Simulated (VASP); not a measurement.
# VASP 6.6.1 run: BP

INCAR

```
LWAVE = .FALSE.
LCHARG = .FALSE.
IBRION = -1
NELM = 77
LREAL = .FALSE.
PREC = Accurate
NBANDS = 11
ISIF = 2
EDIFF = 1E-7
GGA = PE
NELECT = 2
LASPH = .TRUE.
ENCUT = 520
SIGMA = 0.02
ISMEAR = -1
NSW = 0
```

KPOINTS

```
KPOINTS created by Atomic Simulation Environment
0
Gamma
8 8 8
0 0 0
```

POSCAR

```
B  P
 1.0000000000000000
     0.0613000000000000    2.1640000000000001    2.2035999999999998
     2.1661000000000001    0.0494000000000000    2.2155000000000000
     2.1739000000000002    2.1837000000000000    0.0416000000000000
 B   P
   1   1
Cartesian
  0.0245706600000000  0.0072131600000000  0.0239868100000000
  2.1576004200000001  2.1623381099999999  2.2197259499999999
```

The recommended PBE PAW datasets give the neutral cell 8 valence electrons.

Command

```
mpirun -np 1 vasp_std
```

OSZICAR

```
N       E                     dE             d eps       ncg     rms          rms(c)
DAV:   1    -0.378778581068E+02   -0.37878E+02   -0.69715E+02  5728   0.138E+02
DAV:   2    -0.404797074380E+02   -0.26018E+01   -0.25317E+01  7473   0.194E+01
DAV:   3    -0.405486646289E+02   -0.68957E-01   -0.68181E-01  7018   0.289E+00
DAV:   4    -0.405488610402E+02   -0.19641E-03   -0.19639E-03  6625   0.175E-01
DAV:   5    -0.405488614829E+02   -0.44275E-06   -0.44274E-06  6851   0.877E-03    0.149E+01
DAV:   6    -0.482532455141E+02   -0.77044E+01   -0.56656E+00  5852   0.539E+00    0.281E+00
DAV:   7    -0.483337725690E+02   -0.80527E-01   -0.16375E-01  6096   0.165E+00    0.164E+00
DAV:   8    -0.484472953614E+02   -0.11352E+00   -0.10687E-01  6185   0.121E+00    0.506E-01
DAV:   9    -0.484490814580E+02   -0.17861E-02   -0.46554E-03  6826   0.252E-01    0.225E-01
DAV:  10    -0.484492080236E+02   -0.12657E-03   -0.12989E-03  6062   0.114E-01    0.206E-02
DAV:  11    -0.484492091863E+02   -0.11628E-05   -0.43480E-05  6668   0.251E-02    0.130E-02
DAV:  12    -0.484492084909E+02    0.69541E-06   -0.17057E-06  6629   0.458E-03    0.154E-03
DAV:  13    -0.484492085585E+02   -0.67560E-07   -0.18393E-07  6551   0.136E-03
   1 F= -.48449209E+02 E0= -.48449136E+02  d E =-.144370E-03
```

From OUTCAR

```
k-points           NKPTS =    260   k-points in BZ     NKDIM =    260   number of bands    NBANDS=     11

   NELECT =       2.0000    total number of electrons

   dimension x,y,z NGX =    24 NGY =   24 NGZ =   24
   dimension x,y,z NGXF=    48 NGYF=   48 NGZF=   48

  energy-cutoff  :      520.00
  volume of cell :       20.12
      direct lattice vectors                 reciprocal lattice vectors
     0.061300000  2.164000000  2.203600000    -0.240383044  0.234926799  0.229784847
     2.166100000  0.049400000  2.215500000     0.234718684 -0.237993280  0.227186968
     2.173900000  2.183700000  0.041600000     0.232904614  0.230514849 -0.232851328

 k-points in reciprocal lattice and weights: KPOINTS created by Atomic Simulation Env
   0.00000000  0.00000000  0.00000000       0.002
   0.12500000  0.00000000 -0.00000000       0.004
   0.25000000  0.00000000 -0.00000000       0.004
   0.37500000  0.00000000 -0.00000000       0.004
   0.50000000  0.00000000 -0.00000000       0.002
   0.00000000  0.12500000  0.00000000       0.004
   0.12500000  0.12500000 -0.00000000       0.004
   0.25000000  0.12500000 -0.00000000       0.004
   ...

 E-fermi :   2.4376

 k-point     1 :       0.0000    0.0000    0.0000
  band No.  band energies     occupation
      1      -3.8420      2.00000
      2      11.1954      0.00000
      3      11.8868      0.00000
      4      12.3537      0.00000
      5      17.2797      0.00000
      6      19.4621      0.00000
      7      20.1624      0.00000
      8      20.5690      0.00000
      9      22.2513      0.00000
     10      22.4277      0.00000
     11      22.8606      0.00000

 k-point     2 :       0.1250    0.0000   -0.0000
  band No.  band energies     occupation
      1      -3.5138      2.00000
      2      10.4612      0.00000
      3      11.2299      0.00000
      4      12.1235      0.00000
      5      17.4957      0.00000
      6      18.4140      0.00000
      7      19.1884      0.00000
      8      20.0372      0.00000
      9      22.5937      0.00000
     10      22.8760      0.00000
     11      23.0869      0.00000

 k-point     3 :       0.2500    0.0000   -0.0000
  band No.  band energies     occupation
      1      -2.5412      2.00000
      2       7.4764      0.00000
      3      11.3654      0.00000
      4      12.0293      0.00000
      5      16.3145      0.00000
      6      16.5333      0.00000
      7      17.8901      0.00000
      8      19.6571      0.00000
      9      24.0719      0.00000
     10      24.5960      0.00000
     11      24.9250      0.00000

 k-point     4 :       0.3750    0.0000   -0.0000
  band No.  band energies     occupation
      1      -0.9870      2.00000
      2       4.4406      0.00000
      3      11.7636      0.00000
      4      12.1624      0.00000
      5      14.6278      0.00000
      6      14.7783      0.00000
      7      17.4364      0.00000
      8      19.3441      0.00000
      9      26.0438      0.00000
     10      27.2063      0.00000
     11      27.7275      0.00000

 k-point     5 :       0.5000    0.0000   -0.0000
  band No.  band energies     occupation
      1       0.4468      2.00000
      2       2.4809      0.20619
      3      12.1753      0.00000
      4      12.3680      0.00000
      5      13.7416      0.00000
      6      13.9987      0.00000
      7      17.2721      0.00000
      8      19.2222      0.00000
      9      27.2813      0.00000
     10      28.9977      0.00000
     11      29.7063      0.00000

 ...

  Total      -64.9589822    -65.5079036    -67.7302718      0.5334445      0.2011357      0.3923589
  in kB    -5173.3684649  -5217.0848615  -5394.0754700     42.4838060     16.0185588     31.2476766
  external PRESSURE =   -5261.5095988 kB  Pullay stress =       0.0000000 kB

 POSITION                                       TOTAL-FORCE (eV/Angst)
 -----------------------------------------------------------------------------------
      0.02457      0.00721      0.02399        -1.076293     -0.714916     -0.571044
      2.15760      2.16234      2.21973         1.076293      0.714916      0.571044
 -----------------------------------------------------------------------------------
    total drift:                               -0.000012     -0.000003     -0.000011

  FREE ENERGIE OF THE ION-ELECTRON SYSTEM (eV)
  ---------------------------------------------------
  free  energy   TOTEN  =       -48.4492085585 eV

  energy  without entropy=      -48.4490641886  energy(sigma->0) =      -48.44913637
```

It converged. Results: pressure -526.2 GPa; largest force 1.41 eV/Å.

These settings aren't sound, so the numbers aren't properties of the crystal.

The fault: wrong number of electrons.

On sound settings PBE gives a gap of -4.37 eV on its mesh and a pressure of 0.1 GPa for the intended cell.

The run took about 35 s on one core of a shared host (Intel Xeon Platinum 8488C) and held 0.18 GiB at most.
